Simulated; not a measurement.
ZnBr2 in the fluorite structure, relaxed with r2SCAN, was run under altered settings. All numbers are computed, without spin polarisation but where a row says otherwise.

```xyz
3
Lattice="0.0000 3.3460 3.3460 3.3460 0.0000 3.3460 3.3460 3.3460 0.0000" Properties=species:S:1:pos:R:3 pbc="T T T"
Zn    0.0000    0.0000    0.0000
Br    1.6730    1.6730    1.6730
Br    5.0190    5.0190    5.0190
```

The base run's other keys:
```yaml
kpoints:
  mp_grid: { grid: [4, 4, 4] }
hamiltonian:
  xc: hse06
scf:
  occupations: { method: fermi_dirac, width: 0.02 }
  n_extra_bands: 4
```

It takes 18 iterations with 1459 plane waves at 420 eV and 8 k points, and leaves a mean stress of +0.05 GPa. The gap over this mesh is 0.690 eV. It ran on 4 threads of Arm Neoverse N1 (shared host).

Outcomes, with energy and stress as changes against the base:
```tsv
setting	outcome	ΔF (meV/atom)	Δ mean stress (GPa)	gap on the mesh (eV)	iterations	wall time
PBE hybrid, exx coeff 1.0, unscreened	converged	–	-2.7	7.649	32	18 s
PBE hybrid, exx coeff 0.05, omega 0.2078 1/Å	converged, warned	–	+1.1	none	17	12 s
PBE hybrid, exx coeff 0.35, unscreened	converged	–	-0.5	2.091	25	15 s
hamiltonian.pseudopotentials: nc (cutoff then 1143 eV)	converged	–	+0.3	0.653	16	65 s
```
A dash marks a value that wasn't obtained or can't be compared. Stress is positive in compression. The base took 13 s.

- PBE hybrid, exx coeff 1.0, unscreened. That is 100 % exact exchange, at all ranges, against HSE06's 25 % screened at 0.208 1/Å. The mean stress moves by -2.7 GPa and the gap on the mesh by +6.959 eV (to 7.649). Totals of different functionals aren't comparable.
- PBE hybrid, exx coeff 0.05, omega 0.2078 1/Å. That is 5 % exact exchange, screened with ω = 0.2078 1/Å, against HSE06's 25 % screened at 0.208 1/Å. The mean stress moves by +1.1 GPa and the gap on the mesh by -0.861 eV (no gap is left). Totals of different functionals aren't comparable. Warned: filled band counts differ across k points.
- PBE hybrid, exx coeff 0.35, unscreened. That is 35 % exact exchange, at all ranges, against HSE06's 25 % screened at 0.208 1/Å. The mean stress moves by -0.5 GPa and the gap on the mesh by +1.401 eV (to 2.091). Totals of different functionals aren't comparable.
- hamiltonian.pseudopotentials: nc. Another set of potentials replaces the default one; the cutoff becomes 1143 eV and the cell holds 34 electrons (base 26). The mean stress moves by +0.3 GPa and the gap on the mesh by -0.036 eV (to 0.653). Totals and absolute levels hang on the potentials; gap and stress can be compared.

The runs are scalar-relativistic, without spin-orbit coupling.

The program warns that its thresholds are loose for a hybrid's stress.

The meshes of the hybrids are coarse, so their gaps aren't converged to the digits shown.
